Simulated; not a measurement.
Structure optimisation: tin, A15

Computed with DFT, PBE, plane waves (420 eV) with PAW, scalar-relativistic.

k-point mesh 4×4×4, Fermi-Dirac smearing 0.1 eV, no spin polarisation. Cell and atoms relax.

Starting structure:

```yaml
crystal:
  lattice:
    - [6.0756993416, 0.0, 0.0]
    - [0.0, 6.0756993416, 0.0]
    - [0.0, 0.0, 6.0756993416]
  atoms:
    - { symbol: Sn, position: [0.0, 0.0, 0.0] }
    - { symbol: Sn, position: [0.5, 0.5, 0.5] }
    - { symbol: Sn, position: [0.25, 0.0, 0.5] }
    - { symbol: Sn, position: [0.75, 0.0, 0.5] }
    - { symbol: Sn, position: [0.5, 0.25, 0.0] }
    - { symbol: Sn, position: [0.5, 0.75, 0.0] }
    - { symbol: Sn, position: [0.0, 0.5, 0.25] }
    - { symbol: Sn, position: [0.0, 0.5, 0.75] }
hamiltonian:
  xc: pbe
  pseudopotentials:
    kind: paw
    paw:
      Sn: "pseudopotentials/Sn.paw"
basis:
  ecutwfc: 420
  fft_grid_basis: typed
kpoints:
  mp_grid: { grid: [4, 4, 4], shift: [0, 0, 0] }
magnetization:
  spin_polarized: false
scf:
  occupations: { method: fermi_dirac, width: 0.1 }
relax:
  max_steps: 60
  f_tol: 0.01
  cell: {}
```

Task: The pressure at the start is 1.1 GPa. By how much does the volume change?

Result: From 28.03 to 28.76 Å³ per atom, 2.6 %. The final cell has a = 6.128 Å.

Task: How much energy does the relaxation gain?

Result: 2.5 meV per atom.

Time and hardware: the PBE relaxation behind this (8 atoms in its input) took 29 s of wall time on 2 threads (processor not recorded). The program was a development build.
